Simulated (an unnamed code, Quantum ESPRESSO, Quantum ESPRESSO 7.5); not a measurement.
**Work function of Be(0001), 4 layers, one monolayer of B on fcc sites**

How much energy does it take to lift an electron out of Be(0001), 4 layers, one monolayer of B on fcc sites, and how far do the settings matter?

Calculated with Quantum ESPRESSO 7.5; plane-wave DFT, PBE, GBRV ultrasoft pseudopotentials (geometry and cross-check by the unnamed code with PAW datasets; geometry under PBE).

### 1. The starting structure

The cell holds 5 atoms: 4 Be and 1 B. Cell: a = 2.290 Å, b = 2.290 Å, c = 24.383 Å, α = 90.0°, β = 90.0°, γ = 60.0°. It derives from Be. Vacuum lies along c.

### 2. Relaxation with the unnamed code

A relaxation in the unnamed code fixes the structure of this slab for the runs on it.

File input.yaml:

```yaml
crystal:
  lattice:
    - [2.29, 0.0, 0.0]
    - [1.145, 1.9831981747, 0.0]
    - [0.0, 0.0, 24.382645]
  atoms:
    - { symbol: Be, position: [0.6666666667, 0.6666666667, 0.3404060552] }
    - { symbol: Be, position: [0.0, 0.0, 0.4139917962] }
    - { symbol: Be, position: [0.6666666667, 0.6666666667, 0.4875775372] }
    - { symbol: Be, position: [0.0, 0.0, 0.5611632782] }
    - { symbol: B, position: [0.3333333333, 0.3333333333, 0.6112587816] }
kpoints:
  mp_grid: { grid: [12, 12, 1] }
hamiltonian:
  xc: pbe
scf:
  occupations: { method: fermi_dirac, width: 0.1 }
  convergence: { dr2_threshold: 1.0e-08 }
efield:
  axis: 3
  dipole_correction: true
  ramp_position: 0.97
  ramp_width: 0.04
relax:
  f_tol: 0.01
  constraints: [{ sites: [0, 1] }]
output:
  write_potential: true
  write_density: true
  volumetric_format: npy
```

On the command line:

```console
dft run input.yaml --threads 2 --pin off --max-ram 4096MiB --backend cpu --events-out ev --progress --plain --runs-dir out
```

Numbers of over 12 decimals in the logs are rounded to 6 here.

The log of the run:

```text
Engine: dft, aarch64-unknown-linux-gnu
Pseudopotentials: kind: paw
Pseudopotential: Be, paw, valence charge 2, recommended cutoff 420 eV (normal), Be.paw
Pseudopotential: B, paw, valence charge 3, recommended cutoff 420 eV (normal), B.paw
Functional definition: PBE
  parameter kappa = 0.804
  parameter beta = 0.066725
  exchange = pbe_x(kappa = kappa, mu = beta*pi^2/3)
  correlation = pbe_c(beta = beta)
Crystal: 5 atoms, lattice volume = 110.734 Å³
Basis set: ecut = 420 eV, 2145 PW (Γ), exchange–correlation on 32×32×360 points (8 copies of the dense FFT grid, shifted against one another)
Bands: 11, of which v1, the nominal top of the filled ones, is band 6 counted from 1 (5 counted from 0)
Symmetry: 6 space group operations
Space group: P3m1 (ITA 156), of the structure as read, at distance tolerance 4.8e-5 Å
k-points: 19 of 144 (time reversal used)
Non-local potential: Be, projectors of the file, l = 0: 2, l = 1: 2, l = 2: 1
Non-local potential: B, projectors of the file, l = 0: 2, l = 1: 2, l = 2: 1
PAW form: soft (Blöchl's): semilocal exchange-correlation on the pseudo side does not see the compensation charge
PAW one-centre angular grid: Be, 110 points (default); XC on 64 Gauss nodes
PAW one-centre angular grid: B, 110 points (default); XC on 64 Gauss nodes
Initial density: superposition of atomic densities (neutral atoms: chi_scale 0, normalization atom), corrected by the library's trained network
Initial wavefunctions: pseudopotential atomic-orbital guess
Functional: x = pbe(κ = 0.804, μ = 0.219515), c = pbe(β = 0.066725)
SCF iter   1: F=—  HF=-523.866559 eV  |F-HF|=—  |Δ(HF+E_count)|=         —  Δρ=4.73e-3  dr2=5.32e-1  ethr=1.77e-3  p=0.033 e·Å  D=5.36e-2 V/Å  ΔV_dip=-1.31 eV  dr2_dipole=2.78e-1  V_vac-E_F(+/−)=4.51/5.82 eV  ⟨swp⟩=10.8  Hψ=2378  notcnv=0
efield: sawtooth ramp at fractional position 0.9700 (set: `efield.ramp_position`, or a place that a band, a saddle search or an elastic batch's reference lends), width 0.0400; the density the first Hamiltonian is built on has a dipole p = 0.033 e·Å; the dipole correction subtracts the counter field D = 5.36e-2 V/Å, which shifts the + side's vacuum level by -1.31 eV against the − side's; the planar-averaged density in the ramp window peaks in size at 3.8e-6 e/Å³
preconditioner: auto → LDOS  [metal: Δε(μ)=0.140 eV  Ē_g=8.914 eV  σ=0.100 eV  W_gap=0.32  n_scr=14 (ndim 8)  ℏωp=11.7 eV  f_vac=0.553  D(μ)=1.69/eV (n_scr^D=12)  β→1.0]
SCF iter   2: F=—  HF=-523.849794 eV  |F-HF|=—  |Δ(HF+E_count)|=   1.68e-2  Δρ=1.75e-3  dr2=2.58e-2  ethr=1.77e-3  p=0.005 e·Å  D=8.00e-3 V/Å  ΔV_dip=-0.19 eV  dr2_dipole=8.83e-3  V_vac-E_F(+/−)=5.02/5.21 eV  ⟨swp⟩=1.6  Hψ=396  notcnv=0  defer=6
SCF iter   3: F=—  HF=-523.849098 eV  |F-HF|=—  |Δ(HF+E_count)|=   6.95e-4  Δρ=8.70e-4  dr2=1.62e-3  ethr=2.35e-4  p=0.006 e·Å  D=9.14e-3 V/Å  ΔV_dip=-0.22 eV  dr2_dipole=5.49e-5  V_vac-E_F(+/−)=4.98/5.20 eV  ⟨swp⟩=1.6  Hψ=235  notcnv=0  defer=6
SCF iter   4: F=—  HF=-523.848798 eV  |F-HF|=—  |Δ(HF+E_count)|=   3.01e-4  Δρ=1.64e-4  dr2=5.32e-4  ethr=1.47e-5  p=0.005 e·Å  D=8.14e-3 V/Å  ΔV_dip=-0.20 eV  dr2_dipole=2.38e-4  V_vac-E_F(+/−)=5.01/5.21 eV  ⟨swp⟩=2.3  Hψ=319  notcnv=0  defer=6
SCF iter   5: F=—  HF=-523.848785 eV  |F-HF|=—  |Δ(HF+E_count)|=   1.25e-5  Δρ=5.41e-5  dr2=4.92e-5  ethr=4.83e-6  p=0.005 e·Å  D=7.43e-3 V/Å  ΔV_dip=-0.18 eV  dr2_dipole=1.36e-5  V_vac-E_F(+/−)=5.02/5.20 eV  ⟨swp⟩=1.1  Hψ=204  notcnv=0  defer=6
SCF iter   6: F=—  HF=-523.848799 eV  |F-HF|=—  |Δ(HF+E_count)|=   1.44e-5  Δρ=1.48e-5  dr2=1.21e-6  ethr=4.48e-7  p=0.005 e·Å  D=7.38e-3 V/Å  ΔV_dip=-0.18 eV  dr2_dipole=3.50e-7  V_vac-E_F(+/−)=5.02/5.20 eV  ⟨swp⟩=1.4  Hψ=242  notcnv=0  defer=6
SCF iter   7: F=—  HF=-523.848799 eV  |F-HF|=—  |Δ(HF+E_count)|=   5.48e-7  Δρ=6.13e-6  dr2=1.51e-7  ethr=1.10e-8  p=0.004 e·Å  D=7.32e-3 V/Å  ΔV_dip=-0.18 eV  dr2_dipole=3.11e-10  V_vac-E_F(+/−)=5.02/5.20 eV  ⟨swp⟩=2.4  Hψ=334  notcnv=0  defer=6
SCF iter   8: F=—  HF=-523.848799 eV  |F-HF|=—  |Δ(HF+E_count)|=   4.44e-8  Δρ=2.08e-6  dr2=2.32e-8  ethr=1.37e-9  p=0.004 e·Å  D=7.35e-3 V/Å  ΔV_dip=-0.18 eV  dr2_dipole=6.27e-9  V_vac-E_F(+/−)=5.02/5.20 eV  ⟨swp⟩=2.6  Hψ=319  notcnv=0  defer=6
SCF iter   9: F=-523.848799 eV  HF=-523.848799 eV  |F-HF|=3.19e-9  |Δ(HF+E_count)|=   1.11e-8  Δρ=6.98e-7  dr2=1.91e-9  ethr=9.09e-11  p=0.004 e·Å  D=7.34e-3 V/Å  ΔV_dip=-0.18 eV  dr2_dipole=3.69e-10  V_vac-E_F(+/−)=5.02/5.20 eV  ⟨swp⟩=9.8  Hψ=1221  notcnv=0
SCF 1 converged in 9 iterations: F = -523.848799 eV  dr2 = 1.91e-9
  greatest PAW one-centre occupation: 0.518 electrons in one spin orbital (limit 2), on the B atom at site 4 (counted from 0), in its partial waves of l = 0
relax step   1: F+E_penalty+E_count = -523.84879897 eV  Δ(F+E_penalty+E_count) = +0.000e0 eV  max|allowed force component| = 3.362e0 eV/Å  Δτ_max = 0.0000 Å  (9 SCF iters, accepted)
Initial density: handed on by an earlier stage of this run
Initial wavefunctions: those handed on with the density
SCF iter   1: F=—  HF=-524.255699 eV  |F-HF|=—  |Δ(HF+E_count)|=         —  Δρ=9.63e-3  dr2=4.59e-1  ethr=3.10e-3  p=0.004 e·Å  D=7.34e-3 V/Å  ΔV_dip=-0.18 eV  dr2_dipole=3.59e-2  V_vac-E_F(+/−)=5.04/5.22 eV  ⟨swp⟩=5.3  Hψ=1322  notcnv=0  defer=1
efield: sawtooth ramp at fractional position 0.9700 (set: `efield.ramp_position`, or a place that a band, a saddle search or an elastic batch's reference lends), width 0.0400; the density the first Hamiltonian is built on has a dipole p = 0.004 e·Å; the dipole correction subtracts the counter field D = 7.34e-3 V/Å, which shifts the + side's vacuum level by -0.18 eV against the − side's; the planar-averaged density in the ramp window peaks in size at 7.5e-8 e/Å³
preconditioner: auto → LDOS  [insulator: Δε(μ)=0.223 eV  Ē_g=8.816 eV  σ=0.100 eV  W_gap=0.50  n_scr=14 (ndim 8)  ℏωp=11.7 eV  f_vac=0.539  D(μ)=1.31/eV (n_scr^D=10)  ε∞_Penn≈2.8  β→1.0]
SCF iter   2: F=—  HF=-524.194419 eV  |F-HF|=—  |Δ(HF+E_count)|=   6.13e-2  Δρ=3.38e-3  dr2=8.31e-2  ethr=3.10e-3  p=0.003 e·Å  D=4.80e-3 V/Å  ΔV_dip=-0.12 eV  dr2_dipole=2.40e-2  V_vac-E_F(+/−)=5.06/5.17 eV  ⟨swp⟩=2.0  Hψ=425  notcnv=0  defer=7
SCF iter   3: F=—  HF=-524.195074 eV  |F-HF|=—  |Δ(HF+E_count)|=   6.55e-4  Δρ=1.80e-3  dr2=1.35e-2  ethr=7.55e-4  p=0.001 e·Å  D=1.91e-3 V/Å  ΔV_dip=-0.05 eV  dr2_dipole=1.05e-3  V_vac-E_F(+/−)=5.11/5.16 eV  ⟨swp⟩=2.8  Hψ=354  notcnv=0  defer=7
[...]
SCF iter   4: F=—  HF=-524.371749 eV  |F-HF|=—  |Δ(HF+E_count)|=   5.56e-4  Δρ=1.68e-4  dr2=8.10e-5  ethr=2.76e-5  p=-0.001 e·Å  D=-1.24e-3 V/Å  ΔV_dip=0.03 eV  dr2_dipole=5.66e-6  V_vac-E_F(+/−)=5.17/5.14 eV  ⟨swp⟩=2.5  Hψ=356  notcnv=0  defer=4
SCF iter   5: F=—  HF=-524.371816 eV  |F-HF|=—  |Δ(HF+E_count)|=   6.72e-5  Δρ=5.90e-5  dr2=7.45e-6  ethr=7.36e-7  p=-0.001 e·Å  D=-1.10e-3 V/Å  ΔV_dip=0.03 eV  dr2_dipole=7.88e-7  V_vac-E_F(+/−)=5.16/5.14 eV  ⟨swp⟩=2.5  Hψ=333  notcnv=0  defer=4
SCF iter   6: F=—  HF=-524.371820 eV  |F-HF|=—  |Δ(HF+E_count)|=   3.29e-6  Δρ=1.32e-5  dr2=2.28e-7  ethr=6.77e-8  p=-0.001 e·Å  D=-1.04e-3 V/Å  ΔV_dip=0.03 eV  dr2_dipole=3.46e-9  V_vac-E_F(+/−)=5.16/5.14 eV  ⟨swp⟩=2.5  Hψ=311  notcnv=0  defer=6
SCF iter   7: F=—  HF=-524.371820 eV  |F-HF|=—  |Δ(HF+E_count)|=   2.63e-7  Δρ=3.90e-6  dr2=1.62e-8  ethr=2.08e-9  p=-0.001 e·Å  D=-9.78e-4 V/Å  ΔV_dip=0.02 eV  dr2_dipole=4.40e-10  V_vac-E_F(+/−)=5.16/5.14 eV  ⟨swp⟩=2.4  Hψ=327  notcnv=0  defer=6
SCF iter   8: F=-524.371820 eV  HF=-524.371820 eV  |F-HF|=3.49e-9  |Δ(HF+E_count)|=   1.07e-7  Δρ=6.25e-7  dr2=2.10e-9  ethr=9.09e-11  p=-0.001 e·Å  D=-9.65e-4 V/Å  ΔV_dip=0.02 eV  dr2_dipole=3.40e-10  V_vac-E_F(+/−)=5.16/5.14 eV  ⟨swp⟩=9.8  Hψ=1207  notcnv=0
SCF 3 converged in 8 iterations: F = -524.371820 eV  dr2 = 2.10e-9
  greatest PAW one-centre occupation: 0.496 electrons in one spin orbital (limit 2), on the B atom at site 4 (counted from 0), in its partial waves of l = 0
relax step   3: F+E_penalty+E_count = -524.37182007 eV  Δ(F+E_penalty+E_count) = -1.799e-1 eV  max|allowed force component| = 3.198e-1 eV/Å  Δτ_max = 0.2000 Å  (8 SCF iters, accepted)
[...]
relax step   4: F+E_penalty+E_count = -524.38206116 eV  Δ(F+E_penalty+E_count) = -1.024e-2 eV  max|allowed force component| = 4.367e-2 eV/Å  Δτ_max = 0.0431 Å  (7 SCF iters, accepted)
[...]
relax step   5: F+E_penalty+E_count = -524.38188188 eV  Δ(F+E_penalty+E_count) = +1.793e-4 eV  max|allowed force component| = 2.563e-2 eV/Å  Δτ_max = 0.0293 Å  (6 SCF iters, rejected (line search))
SCF iter   1: F=—  HF=-524.383124 eV  |F-HF|=—  |Δ(HF+E_count)|=         —  Δρ=8.07e-4  dr2=7.44e-3  ethr=1.00e-3  p=-0.001 e·Å  D=-1.75e-3 V/Å  ΔV_dip=0.04 eV  dr2_dipole=1.75e-3  V_vac-E_F(+/−)=5.18/5.14 eV  ⟨swp⟩=2.7  Hψ=741  notcnv=0  defer=7
efield: sawtooth ramp at fractional position 0.9700 (set: `efield.ramp_position`, or a place that a band, a saddle search or an elastic batch's reference lends), width 0.0400; the density the first Hamiltonian is built on has a dipole p = -0.001 e·Å; the dipole correction subtracts the counter field D = -1.75e-3 V/Å, which shifts the + side's vacuum level by +0.04 eV against the − side's; the planar-averaged density in the ramp window peaks in size at 1.6e-7 e/Å³
preconditioner: auto → LDOS  [metal: Δε(μ)=0.057 eV  Ē_g=8.759 eV  σ=0.100 eV  W_gap=0.14  n_scr=14 (ndim 8)  ℏωp=11.7 eV  f_vac=0.533  D(μ)=1.13/eV (n_scr^D=10)  β→1.0]
SCF iter   2: F=—  HF=-524.382272 eV  |F-HF|=—  |Δ(HF+E_count)|=   8.52e-4  Δρ=2.85e-4  dr2=3.02e-4  ethr=6.76e-5  p=-0.001 e·Å  D=-1.49e-3 V/Å  ΔV_dip=0.04 eV  dr2_dipole=1.88e-6  V_vac-E_F(+/−)=5.18/5.14 eV  ⟨swp⟩=2.1  Hψ=454  notcnv=0  defer=7
SCF iter   3: F=—  HF=-524.382236 eV  |F-HF|=—  |Δ(HF+E_count)|=   3.65e-5  Δρ=1.37e-4  dr2=8.50e-5  ethr=2.75e-6  p=-0.001 e·Å  D=-1.76e-3 V/Å  ΔV_dip=0.04 eV  dr2_dipole=3.23e-6  V_vac-E_F(+/−)=5.18/5.13 eV  ⟨swp⟩=2.3  Hψ=321  notcnv=0  defer=7
SCF iter   4: F=—  HF=-524.382303 eV  |F-HF|=—  |Δ(HF+E_count)|=   6.77e-5  Δρ=4.14e-5  dr2=1.30e-5  ethr=7.72e-7  p=-0.001 e·Å  D=-1.78e-3 V/Å  ΔV_dip=0.04 eV  dr2_dipole=1.76e-6  V_vac-E_F(+/−)=5.18/5.14 eV  ⟨swp⟩=1.9  Hψ=267  notcnv=0  defer=7
SCF iter   5: F=—  HF=-524.382303 eV  |F-HF|=—  |Δ(HF+E_count)|=   7.20e-7  Δρ=1.00e-5  dr2=7.97e-7  ethr=1.18e-7  p=-0.001 e·Å  D=-1.84e-3 V/Å  ΔV_dip=0.04 eV  dr2_dipole=2.05e-7  V_vac-E_F(+/−)=5.18/5.14 eV  ⟨swp⟩=1.6  Hψ=249  notcnv=0  defer=7
SCF iter   6: F=—  HF=-524.382305 eV  |F-HF|=—  |Δ(HF+E_count)|=   2.03e-6  Δρ=1.84e-6  dr2=1.94e-8  ethr=7.24e-9  p=-0.001 e·Å  D=-1.83e-3 V/Å  ΔV_dip=0.04 eV  dr2_dipole=4.01e-9  V_vac-E_F(+/−)=5.18/5.14 eV  ⟨swp⟩=2.3  Hψ=299  notcnv=0  defer=7
SCF iter   7: F=-524.382305 eV  HF=-524.382305 eV  |F-HF|=1.63e-9  |Δ(HF+E_count)|=   1.62e-8  Δρ=4.17e-7  dr2=5.35e-10  ethr=9.09e-11  p=-0.001 e·Å  D=-1.83e-3 V/Å  ΔV_dip=0.04 eV  dr2_dipole=2.28e-11  V_vac-E_F(+/−)=5.18/5.14 eV  ⟨swp⟩=9.8  Hψ=1223  notcnv=0
SCF 6 converged in 7 iterations: F = -524.382305 eV  dr2 = 5.35e-10
relax step   6: F+E_penalty+E_count = -524.38230461 eV  Δ(F+E_penalty+E_count) = -2.434e-4 eV  max|allowed force component| = 1.561e-3 eV/Å  Δτ_max = 0.0103 Å  (7 SCF iters, accepted)
NSCF: frozen V_eff on 19 k-points
the band table was solved once a step of the walk had ended and its energy, with any forces and stress, was formed, with the checks that follow a solve (2203 applications of the Hamiltonian). They found nothing against the state; the energy, forces and stress were not computed again (output.eigenvalues in the input reference)
SCF converged after 7 iterations
Free energy (F): -524.382305 eV
Harris-Foulkes:  -524.382305 eV  (|F-HF|=1.63e-9)
Internal energy: -524.343586 eV  (E = F + TS)
E sigma→0 (E₀):  -524.362945 eV
Entropy (-TS):   -0.038718 eV (-7.744 meV/atom)
Fermi energy:    -0.369360 eV
Dipole field:    D = -0.001836 V/Å  (p = -0.001123 e·Å, saw-weighted, corrected)
Work function:   Φ+ = 5.1803 eV   Φ− = 5.1356 eV
Levels:          The Fermi level and band energies are counted from a zero that moves with the ramp; work functions are not
--- Per-component energies (eV) ---
  E_band       = -54.881352
  E_kinetic    = 120.563763
  E_local      = -3844.553147  (includes V_loc(G=0)·N_el)
  E_nonlocal   = 29.917971
  E_hartree    = 1881.444588
  E_xc         = -106.956184
  E_vxc        = -115.740284  (∫ρ·V_xc dr)
  E_paw        = -316.409997  (= ΣΔE_a)
  E_vpaw       = -7.962957  (= ΣTr[D̂ρ^β])
  E_aug_tail   = -0.000005  (compensation charges beyond the density's cutoff)
  E_efield     = 0.000001  (sawtooth field / dipole correction)
  E_vefield    = 0.004836  (∫n·V_field dr)
  E_ewald      = 1711.649423
  E_smearing   = -0.038718  (= −TS)
  E_closure    = -0.000000  (closes the sum)
  Σ components = -524.382305   (vs F -524.382305, Δ=0.00e0)
--- Forces (eV/Å), atoms counted from 1 ---
  atom   1  Be    -0.00000000    -0.00000000    -0.05165422
  atom   2  Be    -0.00000000     0.00000000     0.05022273
  atom   3  Be    -0.00000000    -0.00000000    -0.00008730
  atom   4  Be     0.00000000    -0.00000000     0.00156104
  atom   5  B      0.00000000     0.00000000    -0.00003765
  max |Σ_I F_I| component: 4.60e-6 eV/Å
--- Band table (eV; the first three rows and the last of 19) ---
  k-point 0: bands = [... 2 lower, -8.9923, -6.9462, -4.5712, -2.9305, 2.6081, 4.1271, 4.5699, 5.4214, ... 1 higher]
  k-point 1: bands = [... 2 lower, -8.7900, -6.7400, -4.3531, -2.6972, 2.7327, 4.3632, 4.8179, 5.6722, ... 1 higher]
  k-point 2: bands = [... 2 lower, -8.1856, -6.1283, -3.7117, -2.0034, 3.0540, 5.0217, 5.5577, 6.4093, ... 1 higher]
  k-point 18: bands = [... 2 lower, -2.8638, -1.4255, -1.0291, -0.9208, 0.3067, 0.6579, 1.1811, 2.2774, ... 1 higher]
--- Relaxed structure (6 steps of the walk, 5 accepted, 0 SCFs on fresh bases) ---
  F+E_penalty+E_count = -524.38230461 eV   max|allowed force component| = 1.561e-3 eV/Å
  atoms:
    - { symbol: Be, position: [0.666667, 0.666667, 0.3404060552] }
    - { symbol: Be, position: [-1.850371707762447e-17, -1.850371707762447e-17, 0.4139917962] }
    - { symbol: Be, position: [0.666667, 0.666667, 0.487114] }
    - { symbol: Be, position: [-1.5103437120194923e-17, -1.8503717077624468e-17, 0.563654] }
    - { symbol: B, position: [0.333333, 0.333333, 0.629224] }
```

Wall time 7.2 s (2 threads of Arm Neoverse V2, shared host); peak memory 0.32 GiB.

Relaxation path:

| step | energy less that of the first step (eV) | largest force component (eV/Å) |
| --- | --- | --- |
| 1 | 0.0000 | 3.3615 |
| 2 | -0.3432 | 1.7794 |
| 3 | -0.5230 | 0.3198 |
| 4 | -0.5333 | 0.0437 |
| 5 | -0.5331 | 0.0256 |
| 6 | -0.5335 | 0.0016 |

Relaxation step 5 was tried and not accepted.

The atoms that moved most (Å):

| atom | dx | dy | dz | length |
| --- | --- | --- | --- | --- |
| B5 | 0.000 | 0.000 | 0.438 | 0.438 |
| Be4 | 0.000 | 0.000 | 0.061 | 0.061 |
| Be3 | 0.000 | 0.000 | -0.011 | 0.011 |

The relaxed structure:

```xyz
5
Lattice="2.2900 0.0000 0.0000 1.1450 1.9832 0.0000 0.0000 0.0000 24.3826" Properties=species:S:1:pos:R:3
Be    2.2900    1.3221    8.3000
Be    0.0000    0.0000   10.0942
Be    2.2900    1.3221   11.8771
Be    0.0000    0.0000   13.7434
B     1.1450    0.6611   15.3421
```

The relaxation lowers the energy by 107 meV an atom. Held were the atoms numbered 1 and 2; the forces quoted are those on the free ones.

This step gave:

* free energy: -524.3823 eV
* energy at zero smearing: -524.3629 eV
* smearing term TS: 0.03872 eV
* Fermi energy: -0.3694 eV
* symmetry operations: 6
* work function of the upper face: 5.180 eV
* work function of the lower face: 5.136 eV
* dipole along the normal: -0.001123 e·Å

(Part 1 of 6 ends here.)

[Logs are printed without paths, hosts, clocks, repeated set-up lines and the standing remarks that a program may print on its own settings, such as how far it seeks lower states.]

[Hosts, paths, dates, database ids (printed as entryN), source tags and the programs' standing remarks are cut or masked in the printed files.]

[Maps of the electrostatic potential energy from the unnamed code leave out the sawtooth potential of an applied field or a dipole correction, so their vacuum need not be flat; planar profiles and work functions include it.]
